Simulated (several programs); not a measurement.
# CdSe (honeycomb monolayer) from semi-empirical methods to plane-wave DFT

CdSe as a honeycomb monolayer, relaxed with r2SCAN in the unnamed code, was computed with several methods. The sheet's in-plane cell has a = 4.413 Å, b = 4.413 Å (γ = 120.0°), and its outermost atoms lie 0.11 Å apart along the normal. Around Cd lie 3 Se at 2.55 Å; around Se lie 3 Cd at 2.55 Å. The cell comes from a prototype generator: it can be a known phase or a hypothetical one. Spin polarisation is off.

```yaml
crystal:
  lattice:
    - [4.41311, 0.00000, 0.00000]
    - [-2.20655, 3.82186, 0.00000]
    - [0.00000, 0.00000, 24.60000]
  atoms:
    - { symbol: Cd, position: [0.33333, 0.66667, 0.33106] }
    - { symbol: Se, position: [0.66667, 0.33333, 0.33561] }
```
The sheet repeats along a and b alone.

Gaps and times are for a single point on this cell. Times are rough, from shared hosts (AMD EPYC 7R13 Processor; Intel Xeon Platinum 8488C; NVIDIA H100 80GB HBM3), and each method has its own mesh and cell size. A dagger marks a closed or tiny gap in a crystal that DFT finds insulating: a failure of the method or a wrong SCF state. PM6 (MOPAC), PM7 (MOPAC), GFN1-xTB (tblite), GFN2-xTB (tblite) treat a cluster of cells at its zone centre, which samples few k points: where these miss a band edge, the gap comes out too large for that reason alone. Gaps from k meshes are read at a limited set of points (mesh, symmetry points, PBE's band edges), so each method's own least gap may be somewhat smaller. Force fields have no electrons; where one was fitted to this phase, its volume and modulus reflect the fit. xTB and the PM methods were fitted mostly to molecules, and can miss a solid's gap by electronvolts. Minimal bases can be far off for gaps. Times of the plane-wave ladder aren't listed, since it ran on unlike processors and cards. GLLB-SC's gap includes the derivative discontinuity. d marks a direct gap, i an indirect one (no mark: not told apart), a dash a value that wasn't computed or didn't pass its checks.

```json
{"method": "PM7 (MOPAC)", "kind": "semi-empirical", "gap (eV)": "4.24", "atoms computed": "cluster", "processor time": "–"}
{"method": "PM6 (MOPAC)", "kind": "semi-empirical", "gap (eV)": "2.04", "atoms computed": "cluster", "processor time": "–"}
{"method": "CdTeSe.bop.table (LAMMPS)", "kind": "force field", "gap (eV)": "–", "atoms computed": "2", "processor time": "–"}
{"method": "CdTeZnSeHgS0.sw (LAMMPS)", "kind": "force field", "gap (eV)": "–", "atoms computed": "2", "processor time": "–"}
{"method": "GFN1-xTB (tblite)", "kind": "tight binding", "gap (eV)": "0.00†", "atoms computed": "cluster", "processor time": "–"}
{"method": "GFN2-xTB (tblite)", "kind": "tight binding", "gap (eV)": "2.24", "atoms computed": "cluster", "processor time": "–"}
{"method": "light PBE (260 eV and a coarse mesh)", "kind": "light plane-wave", "gap (eV)": "1.18 i", "atoms computed": "2", "processor time": "3.7 s"}
{"method": "PBE/single zeta (GPAW)", "kind": "small basis", "gap (eV)": "1.05 i", "atoms computed": "2", "processor time": "–"}
{"method": "PBE", "kind": "semilocal", "gap (eV)": "1.17 d", "atoms computed": "2", "processor time": "–"}
{"method": "LDA", "kind": "semilocal", "gap (eV)": "0.91 i", "atoms computed": "2", "processor time": "–"}
{"method": "PBE+SOC", "kind": "semilocal", "gap (eV)": "1.07 d", "atoms computed": "2", "processor time": "–"}
{"method": "r2SCAN", "kind": "semilocal", "gap (eV)": "1.66 d", "atoms computed": "2", "processor time": "–"}
{"method": "GLLB-SC (GPAW)", "kind": "model potential", "gap (eV)": "2.27", "atoms computed": "2", "processor time": "–"}
{"method": "Hartree-Fock", "kind": "exact exchange", "gap (eV)": "7.95 d", "atoms computed": "2", "processor time": "–"}
{"method": "r2SCAN0", "kind": "hybrid", "gap (eV)": "3.08 d", "atoms computed": "2", "processor time": "–"}
{"method": "HSE06", "kind": "hybrid", "gap (eV)": "2.14 d", "atoms computed": "2", "processor time": "–"}
{"method": "PBE0", "kind": "hybrid", "gap (eV)": "2.79 d", "atoms computed": "2", "processor time": "–"}
{"method": "HSE06+SOC", "kind": "hybrid", "gap (eV)": "2.02 d", "atoms computed": "2", "processor time": "–"}
```

Against HSE06 (2.14 eV) and with closed or daggered gaps left aside, the nearest gap at the points sampled is that of GFN2-xTB (tblite) (+0.10 eV) and the farthest that of Hartree-Fock (+5.81 eV). HSE06 is only a yardstick of convenience, and nearness to it can be luck.

Only the rows marked +SOC include spin-orbit coupling.
